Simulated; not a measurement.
# Levels of theory for SnSSe (Janus 2H monolayer)

All numbers come from a plane-wave code. These are computed values for a non-magnetic cell that may be hypothetical; none is a measurement.

The cell is a free-standing Janus 2H monolayer of SnSSe; cell and atoms were relaxed with r2SCAN. The sheet's in-plane cell has a = 3.673 Å, b = 3.673 Å (γ = 120.0°), and its outermost atoms lie 3.30 Å apart along the normal. Around Sn lie 3 S at 2.64 Å and 3 Se at 2.74 Å; around S lie 3 Sn at 2.64 Å; around Se lie 3 Sn at 2.74 Å.

```
Sn S Se
1.0
     3.67261    0.00000    0.00000
    -1.83630    3.18057    0.00000
     0.00000    0.00000   30.32932
Sn S Se
1 1 1
Direct
  0.33333 0.66667 0.29843
  0.66667 0.33333 0.35036
  0.66667 0.33333 0.24143
```
Periodic in the plane only; c spans the vacuum.

Relaxed lattice by functional, symmetry kept:
```csv
functional,k mesh,a (Å),thickness (Å)
PBE,12×12×1,3.705,3.34
r2SCAN,12×12×1,3.673,3.30
PBEsol,12×12×1,3.649,3.31
```

On this one geometry the levels give:
```tsv
level	k mesh	gap (eV)	kind	edges	least direct gap (eV)
LDA	12×12×1	0.10	indirect	Γ → M	0.48
PBE	12×12×1	0.23	indirect	Γ → M	0.63
PBE+SOC	12×12×1	0.10	indirect	Γ → M	0.51
r2SCAN	12×12×1	0.48	indirect	Γ → M	0.96
HSE06	6×6×1	0.84	indirect	Γ → M	1.28
PBE0	6×6×1	1.53	indirect	Γ → M	1.94
```
PBE, PBE+SOC: smearing of 0.02 eV; the others have fixed occupations.
Wave cutoffs: 420 eV, 500 eV (r2SCAN).

With HSE06 the valence top lies at Γ and the conduction bottom at M, 0.84 eV higher; the smallest vertical gap, at Γ, is 1.28 eV. Spin-orbit coupling changes the PBE gap by -0.13 eV, to 0.10 eV.

r2SCAN covers 40 % of the step from PBE to HSE06. For gaps to 0.1 eV, spin-orbit coupling (up to 0.13 eV here) has to be included. Among these functionals the gap stays indirect.

Only the levels marked +SOC include spin-orbit coupling.

The meshes of the hybrids are coarse, so their gaps aren't converged to the digits shown.
